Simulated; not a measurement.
Theory: DFT PBE, scalar-relativistic, plane waves, PAW. All cells share a 420 eV cutoff and Γ-centred k meshes spaced about 0.3 Å⁻¹ or finer (0.25 for metals, 2π included). Collinear spin where magnetic atoms keep a moment.

Temperature and zero-point effects are left out.

Compare these two cells of NiOF2, each relaxed at this level.

1. (ferromagnetic moments up to 0.8 μB)

```
CELL_PARAMETERS angstrom
4.23188 -3.04837 0.00000
4.23188 3.04837 0.00000
0.00000 0.00000 5.06100
ATOMIC_POSITIONS crystal
Ni 0.50000 0.50000 0.00000
Ni 0.50000 0.50000 0.50000
O 0.29158 0.70842 0.25000
O 0.70842 0.29158 0.75000
F 0.77711 0.51432 0.25000
F 0.22289 0.48568 0.75000
F 0.51432 0.77711 0.75000
F 0.48568 0.22289 0.25000
```

2. (ferromagnetic moments up to 1.4 μB)

```
CELL_PARAMETERS angstrom
-1.50252 1.76638 4.99094
1.50252 -1.76638 4.99094
1.50252 1.76638 -4.99094
ATOMIC_POSITIONS crystal
Ni 0.00000 0.00000 0.00000
O 0.50000 0.00000 0.50000
F 0.12658 0.62658 0.50000
F 0.87342 0.37342 0.50000
```

Question: Which would you expect to be lower, and how large is the difference?

Answer: Cell 2 is lower, by 28 meV/atom. Cell 1 has space group Cmcm (No. 63), 16.3 Å³/atom and no gap on its mesh; cell 2 has space group Immm (No. 71), 13.2 Å³/atom and no gap. Counting F or O atoms around Ni (for each partner element, those within 1.25 times its shortest distance or 1.15 times the sum of covalent radii, where it is the nearest in units of that sum or under 1.3; a plus sign parts groups by distance over the sum of covalent radii), cell 1 and cell 2 both have Ni 2+4. Both come from trial cells of a structure search.

For metals, differences of a few meV/atom aren't resolved. Weakly bound directions are ill-defined at this level, which has no dispersion term (Cmcm, Immm), and this can change margins and order among such cells. No Hubbard U is applied to the open shell of Ni. Another magnetic order may lie lower. In such compounds a missing gap is often an artefact of a semilocal functional without U, since the open shell pins the Fermi level. Cells relaxed within their symmetry can be saddle points.

Timing: of two of the runs behind this (PBE cell relaxation; inputs of 4 to 8 atoms), the shorter needed 12 min of wall time and the longer 36 min, on 1 to 4 threads of Intel Xeon at 2.5 GHz (Skylake/Cascade Lake). Launch command of the longer: `dft run input.yaml --threads 1 --pin off --max-ram 2560MiB --backend cpu --events-out ev --progress --plain --runs-dir out`. The hosts were shared, so the times are rough. The program was a development build.
